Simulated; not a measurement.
## Structures of CdH2: which is lowest?

Plane-wave DFT with scalar-relativistic PAW potentials, cutoff 420 eV, Γ-centred meshes chosen by cell and gap, Gaussian smearing with energies taken to zero width. Every cell was relaxed (cell and atoms) in a run of its own, within the symmetry of its start. Functional: PBE.

Relaxed structures (starts from databases or built by putting these elements on another compound's sites):
A. P4/mmm, 3 atoms in the computed cell, a = 3.164 Å, c = 3.708 Å; sites (symmetry × multiplicity) Cd 4/mmm × 1, H 4/mmm × 1 + 4/mmm × 1; start: built
B. P-3m1, 3 atoms in the computed cell, a = 3.170 Å, c = 5.338 Å; sites (symmetry × multiplicity) Cd -3m. × 1, H 3m. × 2; start: built

Question: Rank them by energy. Could pressure change the order?

Answer:
| structure | group | E − E(lowest) (meV/atom) | V (Å³/atom) | gap on mesh (eV) |
| --- | --- | --- | --- | --- |
| A | P4/mmm | 0.0 | 12.37 | 0.00 |
| B | P-3m1 | 44 | 15.49 | 1.68 |

A is lowest, 44 meV/atom under B. The lowest is also the densest of these, so pressure wouldn't bring one of the others in at first order. Other structures may lie lower than all of these, and vibrations aren't counted.

Cost: of two timed runs behind this (PBE cell relaxation; inputs of 3 atoms), the shorter took 7.2 s of wall time and the longer 36 s, on one thread of Arm Neoverse V1. Launch command: `dft run input.yaml --threads 1 --pin off --max-ram 2560MiB --backend cpu --events-out ev --progress --plain --runs-dir out`. The hosts were shared, so the times are rough. The program was a development build.
